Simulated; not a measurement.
Computed with an electronic-structure code, DFT PBE, scalar-relativistic, plane waves, PAW. Cutoff 420 eV, Γ-centred meshes of about 0.25 Å⁻¹ or finer for metals and 0.3 Å⁻¹ for insulators (2π included), Gaussian smearing. No spin polarisation.

Temperature and zero-point effects are left out.

Two forms of Cs2SnW3 were relaxed alike.

A.

```xyz
6
Lattice="5.3950 0.0000 0.0000 -2.6975 4.6722 0.0000 0.0000 0.0000 12.7670" Properties=species:S:1:pos:R:3 pbc="T T T"
Cs    0.0000    0.0000    9.8712
Cs    0.0000    0.0000    2.8957
Sn    0.0000    0.0000    6.3835
W     2.6975    0.0000    6.3835
W    -1.3487    2.3361    6.3835
W     1.3487    2.3361    6.3835
```

B.

```xyz
6
Lattice="4.2166 0.0000 0.0000 0.0000 4.2166 0.0000 0.0000 0.0000 12.1944" Properties=species:S:1:pos:R:3 pbc="T T T"
Cs    2.1083    0.0000    3.8554
Cs    0.0000    2.1083    8.3390
Sn    2.1083    2.1083    0.0000
W     0.0000    0.0000    0.0000
W     2.1083    0.0000   10.5439
W     0.0000    2.1083    1.6506
```

Question: Which would you expect to be lower, and how large is the difference?

Answer: A is lower, by 265 meV/atom. A has space group P6/mmm (No. 191), 53.6 Å³/atom and no gap on its mesh; B has space group P-4m2 (No. 115), 36.1 Å³/atom and no gap. Counting all near atoms (those within 1.25 times the shortest distance at each site; a plus sign parts nearer from farther groups; a slash parts the counts of unlike sites), A has Cs 1, Sn 6, W 6 and B has Cs 4+8, Sn 4+4, W 4/4+4. The lower one is the more open, so pressure narrows the difference. Even the lower one lies +1.08 eV/atom against the reference forms of the elements (uncorrected), so neither is stable at this level. In A, Cs is surrounded by 1 Sn at 3.49 Å and 6 W at 4.41 Å; Sn is surrounded by 6 W at 2.70 Å and 2 Cs at 3.49 Å; W has 4 W at 2.70 Å, 2 Sn at 2.70 Å and 4 Cs at 4.41 Å. In B, around Cs lie 4 W at 3.71 Å, 4 Cs at 4.22 Å, 2 Sn at 4.39 Å and 2 W at 4.39 Å; around Sn lie 4 W at 2.68 Å, 4 W at 2.98 Å, 4 Sn at 4.22 Å and 4 Cs at 4.39 Å; around W on a site of symmetry -4m2 lie 4 W at 2.68 Å, 4 Sn at 2.98 Å, 4 W at 4.22 Å and 4 Cs at 4.39 Å; 1 more site not described. Both come from trial cells of a structure search, whose lowest cell (P1, 46.7 Å³/atom) lies 91 meV/atom below the lower of the two.

These runs have no spin–orbit coupling, which can matter for W. A magnetic state wasn't ruled out in cells without spin, among them P6/mmm, P-4m2. With atoms moved at random, A (by 91 meV/atom) fell into a lower structure. B had no clear such test and can be a saddle point. Some structure types and database cells were kept out of the candidates from the start, so a known form may be missing.

Wall times, where recorded: PBE cell relaxation (3 runs, 6 atoms), 1.9 to 8.8 min each on 1 to 4 threads; PBE phonon run, 6.8 min on 3 threads. They ran on Arm Neoverse V2. Launch command of the longest: `dft run input.yaml --threads 4 --pin off --max-ram 10240MiB --backend cpu --events-out ev --progress --plain --runs-dir out`. Each time covers all that its run computed. The hosts were shared, and the program was a development build.
